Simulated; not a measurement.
Relaxed sheet of LaP:

```yaml
crystal:
  lattice:
    - [4.80102, 0.00000, 0.00000]
    - [-2.40051, 4.15780, 0.00000]
    - [0.00000, 0.00000, 28.00000]
  periodic: [true, true, false]
  atoms:
    - { symbol: La, position: [0.33333, 0.66667, 0.50000] }
    - { symbol: P, position: [0.66667, 0.33333, 0.50000] }
```

Method: DFT PBE+D3(BJ), scalar-relativistic, plane waves, PAW. Settings: cutoff 420 eV, Γ-centred mesh 9×9×1 on the computed 2-atom cell, Gaussian smearing of 0.02 eV; no spin polarisation. The sheet is isolated along c (Coulomb cut-off).

Atoms relax at each strain; gaps are the least on the k mesh and, where one was run, the band path; stress is positive in compression. Unstrained, the thickness is 0.000 Å; its gap was read on the k mesh alone and doesn't compare with the rows, so it is left out.

Under strain along x (y held):

```json
{"strain (%)": "-2", "ΔE (meV/cell)": "?", "σxx (N/m)": "?", "σyy (N/m)": "?", "gap": "?", "thickness (Å)": "?"}
{"strain (%)": "+2", "ΔE (meV/cell)": "9.1", "σxx (N/m)": "-0.73", "σyy (N/m)": "-0.66", "gap": "1.23 eV", "thickness (Å)": "0.000"}
{"strain (%)": "+5", "ΔE (meV/cell)": "55.7", "σxx (N/m)": "-1.75", "σyy (N/m)": "-1.49", "gap": "1.31 eV", "thickness (Å)": "0.000"}
```

**Question.** Fill in the missing row.

**Answer.** ΔE (meV/cell): 9.3, σxx (N/m): 0.75, σyy (N/m): 0.75, gap: 1.12 eV, thickness (Å): 0.000.

Spin-orbit coupling is left out, which matters for the bands of heavy elements. Empty f levels come out too low without a Hubbard U and can form the conduction band's edge or flat bands above it. The sheet is a generated trial structure of the honeycomb type, which may not exist.

The stresses at ±2 % give C11 = 37 N/m along the strain and C12 = 35 N/m across it. The energy's curvature, (ΔE₊ + ΔE₋)/(ε²·A) with A = 19.96 Å², gives 37 N/m for C11.

Wall times with 2 atoms in the input, where recorded: PBE+D3(BJ) relaxation (3 runs), 36 to 42 s each; PBE+D3(BJ) cell relaxation, 42 s. They ran on 2 threads of Arm Neoverse V2. Launch command: `dft run input.yaml --threads 2 --pin off --max-ram 5632MiB --backend cpu --events-out ev --progress --plain --runs-dir out`. The times give a sense of scale, and aren't a controlled comparison. The hosts were shared, and the program was a development build.
